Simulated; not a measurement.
## Two states of NiH$_{2}$RhO$_{2}$

```
Ni O H Rh
1.0
     3.48678    0.00871    0.01930
    -1.73585    2.99260    0.01297
     0.02843    0.03847    5.08655
Ni O H Rh
1 2 2 1
Cartesian
  0.1121 0.0494 5.0715
  -0.0203 1.9998 1.1434
  1.8435 1.1399 4.1670
  0.0680 2.0004 2.3090
  1.8152 1.0266 2.7702
  -0.1093 0.4297 2.5768
```

Single point with r2SCAN. Cutoff 500 eV, PAW datasets, 6×6×4 Γ-centred k mesh, fermi-dirac filling (width 0.1 eV). The cell carries a charge of +1 e on a uniform background.

State A: Ni1 up, Rh6 up (collinear spin). State B: Ni1 up, Rh6 down (collinear spin).

Q: Compare the two self-consistent states.

A: State B is lower by 10.5 meV an atom at zero smearing.

```
state  free energy (meV/atom)  largest moment in a small sphere (μB)  net moment (μB/cell)  gap on mesh (eV)  pressure (GPa)  largest force (eV/Å)
    A                    10.4                                   1.75                  4.01              0.16             n/a                  2.59
    B                     0.0                                   1.65                  0.01              0.28             n/a                  2.54
```

Origin: a cell with a point defect, so it need not be a known compound. Caveats: semilocal functionals often miss the gap of such magnets; the k mesh is coarse if the cell is a metal; atoms or cell far from equilibrium; charged cell with a uniform background; the gap is not wide against the smearing.

Run times: of two timed runs behind this (inputs of 6 atoms), the shorter needed 1.8 min of wall time and the longer 2.1 min, on one thread (processor not recorded). The program was a development build.
